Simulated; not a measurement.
# ThSb (rocksalt): zero-pressure volume and bulk modulus with RPBE

The task here is to estimate one member of a computed series from the others.

Computed with an electronic-structure code (DFT RPBE, scalar-relativistic, plane waves, PAW, unless a step's input says otherwise).

2 further runs of the same task are left out: 1 for a known fault of the program, 1 that didn't finish.

**The starting structure**

It takes space group Fm-3m (No. 225, cubic). The conventional cell has a = 6.318 Å, b = 6.318 Å, c = 6.318 Å, α = 90.00°, β = 90.00°, γ = 90.00°. Th (site symmetry m-3m) has 6 Sb at 3.16 Å as nearest neighbours. Sb (site symmetry m-3m) has 6 Th at 3.16 Å as nearest neighbours.

Coordinates:

```
Th Sb
1.0
     0.00000    3.15900    3.15900
     3.15900    0.00000    3.15900
     3.15900    3.15900    0.00000
Th Sb
1 1
Direct
  0.50000 0.50000 0.50000
  0.00000 0.00000 0.00000
```

At PBE, an earlier run found 2.12 GPa for this cell of 31.525 Å³/atom (6×6×6 mesh), metallic.

Set-up of the first run:

input.yaml

```yaml
crystal:
  lattice:
    - [0.0, 3.158998374, 3.158998374]
    - [3.158998374, 0.0, 3.158998374]
    - [3.158998374, 3.158998374, 0.0]
  atoms:
    - { symbol: Th, position: [0.5, 0.5, 0.5] }
    - { symbol: Sb, position: [0.0, 0.0, 0.0] }
basis:
  ecutwfc: 420
  ecutrho_ratio: 4
kpoints:
  mp_grid: { grid: [6, 6, 6] }
hamiltonian:
  xc: rpbe
scf:
  occupations: { method: gaussian, width: 0.05 }
output:
  forces: true
  stress: true
  eigenvalues: true
```

Launch:

```console
$ dft run input.yaml --threads 4 --pin off --max-ram 6144MiB --backend cpu --events-out ev --progress --plain --runs-dir out
```

Steps of the session up to this table: At the given cell; Stepping to 32.283 Å³/atom; Stepping to 32.930 Å³/atom; Volume × 0.98 of the new zero; Volume × 1.02 of the new zero; Volume × 0.96 of the new zero; Volume × 1.04 of the new zero.

One of the session's tables, all rows but one given; the rest of the session is left out.

It belongs to the step «Energy and pressure against volume». 

| volume (Å³/atom) | energy (meV/atom) | pressure (GPa) |
| --- | --- | --- |
| 31.613 | 13.27 | 3.36 |
| 32.271 | ? | ? |
| 32.930 | 0.00 | -0.01 |
| 33.588 | 3.00 | -1.43 |
| 34.247 | 11.56 | -2.71 |

Q: Estimate the row for volume (Å³/atom) = 32.271 from the others.

Worked estimate for «energy (meV/atom)». A straight line through the neighbours (31.613, 13.27) and (32.930, 0.00) gives 13.27 + (0.00 − 13.27) × (32.271 − 31.613) / (32.930 − 31.613) = 6.64; a parabola fitted to 3 rows on both sides gives 3.43.

The run gave: energy (meV/atom): 3.19; pressure (GPa): 1.58. In «energy (meV/atom)» the line misses by +3.45 and the parabola by +0.24.

Wall-clock times with 2 atoms in the input, where recorded: PBE single point, 0.47 s; RPBE single point (7 runs), 0.54 to 0.61 s each. They ran on 4 threads of Arm Neoverse V2. Each time covers all that its run computed. The hosts were shared, so the times are rough. The program was a development build.
